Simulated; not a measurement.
# 7 guesses for AlB2N3 and where they end

These are results of DFT PBE, scalar-relativistic, plane waves, PAW, not measurements. All cells share a 420 eV cutoff and Γ-centred k meshes spaced at most about 0.3 Å⁻¹ (2π included). No spin polarisation in the final relaxations.

Each guess was relaxed in cell and atoms at zero pressure, within the symmetry of its start. Temperature and zero-point effects are left out. Coordination counts N atoms around Al and B (those within 1.25 times the shortest such distance or 1.15 times the sum of covalent radii; a plus sign parts nearer from farther groups; a slash parts the counts of unlike sites). For orderings, «n of Z unlike» gives the unlike atoms among the Z nearest shared sites at the start, averaged over those sites.

```
guess                                    made from  start group  V start (Å³/atom)  end group  V end (Å³/atom)  coordination at the end  gap on mesh (eV)  E over the lowest end (meV/atom)
    1    Al/B on rock salt sites, 5.3 of 12 unlike       I4/mmm               10.3     I4/mmm              6.7                Al 6, B 1              0.86                              1191
    2  Al/B on zinc blende sites, 4.0 of 12 unlike         P3m1               10.3          ?                ?                        ?                 ?                                 ?
    3                 B/Al ordered on a cell of BN        P-6m2               10.3      P-6m2             12.9                Al 3, B 3              3.02                               625
    4                 B/Al ordered on a cell of BN           Cm               10.3         Cm              9.1                Al 4, B 3              3.23                                 0
    5                 B/Al ordered on a cell of BN     P6_3/mmc               10.3   P6_3/mmc             12.0                Al 3, B 3              3.28                               622
    6                 B/Al ordered on a cell of BN         Fmm2               10.3       Fmm2             11.6                Al 3, B 3              3.22                                82
    7                 B/Al ordered on a cell of BN         P3m1               10.3       P3m1             10.7                Al 3, B 3              1.05                               590
```

Guess 2 as it starts:

```yaml
crystal:
  lattice:
    - [3.07883, 0.00000, 0.00000]
    - [-1.53942, 2.66635, 0.00000]
    - [0.00000, 0.00000, 7.54157]
  atoms:
    - { symbol: Al, position: [0.66667, 0.33333, 0.33333] }
    - { symbol: B, position: [0.00000, 0.00000, 0.00000] }
    - { symbol: B, position: [0.33333, 0.66667, 0.66667] }
    - { symbol: N, position: [0.66667, 0.33333, 0.08333] }
    - { symbol: N, position: [0.33333, 0.66667, 0.41667] }
    - { symbol: N, position: [0.00000, 0.00000, 0.75000] }
```

Question: Fill in the missing row: what does this guess relax into, and where does it rank?

Answer: It ends in Al and B ordered on zinc blende sites, space group P3m1 (No. 156), with a = 2.763 Å, c = 6.805 Å, 7.5 Å³/atom and a gap of 3.05 eV. It lies 191 meV/atom over the lowest end, above guess 6 and below guess 7. Counting N atoms around Al and B, this end has Al 4, B 1+3/4 and the lowest (guess 4) has Al 4, B 3.

```
CELL_PARAMETERS angstrom
2.76291 0.00000 0.00000
-1.38145 2.39275 0.00000
0.00000 0.00000 6.80485
ATOMIC_POSITIONS crystal
Al 0.66667 0.33333 0.33498
B 0.00000 0.00000 0.97990
B 0.33333 0.66667 0.67468
N 0.66667 0.33333 0.05666
N 0.33333 0.66667 0.45048
N 0.00000 0.00000 0.75331
```

Energies over the elements count from the elements' standard structures at the same level (N₂ as a molecule), with no fitted energy shifts.

Question: Is the lowest end bound against the elements?

Answer: Yes: its formation energy is −1.085 eV/atom. A negative formation energy is needed for stability but isn't enough: competing phases decide.

No dispersion correction is applied, so the spacing and binding between layers, chains or molecules are poorly described (Fmm2, P3m1 at 10.7 Å³/atom, P6_3/mmc, P-6m2), and this can change margins and order among such cells. Kohn–Sham gaps at this level usually fall short of measured ones. Cells relaxed within their symmetry can be saddle points. A lower structure may well exist outside this small set. Some candidate types were left out of the draw beforehand, so a known form may be missing.

Cost: 7 of the runs behind this (PBE cell relaxation; inputs of 6 to 12 atoms) took 11 s to 2.6 min of wall time each (median 34 s), on one thread of Arm Neoverse V2. Launch command: `dft run input.yaml --threads 1 --pin off --max-ram 2560MiB --backend cpu --events-out ev --progress --plain --runs-dir out`. The hosts were shared, so the times are rough. The program was a development build.
